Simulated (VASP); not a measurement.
Crystal: MnPd.

```
Mn Pd
1.0
     2.84157    0.00000    0.00000
     0.00000    2.84157    0.00000
     0.00000    0.00000    3.67496
Mn Pd
1 1
Direct
  0.00000 0.00000 0.00000
  0.50000 0.50000 0.50000
```

The cell was built by a generator and needn't be a form met in nature.

| Item | Value |
| --- | --- |
| Program | VASP 6.6.1 |
| Task | relaxation of cell and atoms |
| Functional | LDA |
| Potentials or basis | VASP PAW LDA potentials, release 64 (Mn_pv, Pd) |
| Cutoff | 600 eV |
| k mesh | 14 × 14 × 10 |
| Occupations | methfessel-paxton, width 0.1 eV |
| Spin | collinear spin, ferromagnetic start |
| Starting moments | [4.0, 0.0] μB |

At the start: pressure -11.0 GPa; volume 14.84 Å³/atom.

Question: Where does the relaxation end?

Answer: Over 10 steps the energy falls by 53.2 meV/atom and the volume is 13.80 Å³/atom (-7.0 %); space group P4/mmm (No. 123, to 0.05 Å); moment 4.25 μB per cell.

Step by step:
| step | energy change (eV) | largest force (eV/Å) | pressure (GPa) | volume (Å³) |
| --- | --- | --- | --- | --- |
| 1 | 0.0000 | 0.0000 | -10.99 | 29.67 |
| 2 | -0.0202 | 0.0000 | 11.74 | 25.51 |
| 3 | -0.0893 | 0.0000 | 0.15 | 27.39 |
| 4 | -0.0893 | 0.0000 | 0.33 | 27.35 |
| 5 | -0.0919 | 0.0000 | 0.40 | 27.39 |
| 6 | -0.1001 | 0.0000 | 0.40 | 27.52 |
| 7 | -0.1060 | 0.0000 | -0.79 | 27.74 |
| 8 | -0.1062 | 0.0000 | -0.66 | 27.71 |
| 9 | -0.1031 | 0.0000 | 2.61 | 27.22 |
| 10 | -0.1064 | 0.0000 | 0.04 | 27.61 |

Final structure:
```
Mn Pd
1.0
     2.87011    0.00000    0.00000
     0.00000    2.87011    0.00000
     0.00000    0.00000    3.35166
Mn Pd
1 1
Direct
  0.00000 0.00000 0.00000
  0.50000 0.50000 0.50000
```

The LDA cell relaxation behind this (2 atoms in its input) took 11 min on one MPI rank of Intel Xeon Platinum 8488C (Sapphire Rapids). Launch command: `mpirun -np 1 vasp_std > vasp.out`. The host was shared with other jobs.
